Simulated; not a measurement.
The calculation used DFT PBE, scalar-relativistic, plane waves, PAW. Plane waves to 420 eV, an 18×18×8 mesh through Γ for the 3-atom cell and 0.10 eV Gaussian smearing; no spin polarisation.

Formation energies are uncorrected and refer to the elements' standard structures at the same level.

Task: Give a relaxed trial structure of a trigonal metal made of Au and Zr, with a formation energy near −0.23 eV/atom and a density near 9.55 g/cm³, in a cell of 3 atoms.

Result: Zr2Au, space group P-3m1 (No. 164). Zr is surrounded by 3 Au at 2.96 Å, 3 Zr at 3.09 Å and 6 Zr at 3.31 Å; Au has 6 Zr at 2.96 Å and 6 Au at 3.31 Å.

```
Zr Au
1.0
     3.31067    0.00000    0.00000
    -1.65533    2.86712    0.00000
     0.00000    0.00000    6.94834
Zr Au
2 1
Direct
  0.33333 0.66667 0.32548
  0.66667 0.33333 0.67452
  0.00000 0.00000 0.00000
```

* Volume per atom: 21.98 Å³
* Density: 9.55 g/cm³
* Energy over the elements: −0.23 eV/atom
* Gap on the 18×18×8 mesh of the 3-atom cell: 0 eV (a metal)

The structure comes from a generated guess, relaxed at this level; another structure or a mixture of phases may lie lower. The answer needn't be unique; the calculation gave this one.

These runs have no spin–orbit coupling, which can matter for Au. A structure relaxed within its symmetry needn't be a true minimum.

Wall time of the runs with 3 atoms in the input, where recorded: PBE single point (2 runs), 1.2 to 7.3 s each; PBE cell relaxation (2 runs), 20 to 84 s each. They ran on one thread of Arm Neoverse V2. The times give a sense of scale, and aren't a controlled comparison. The hosts were shared, and the program was a development build.
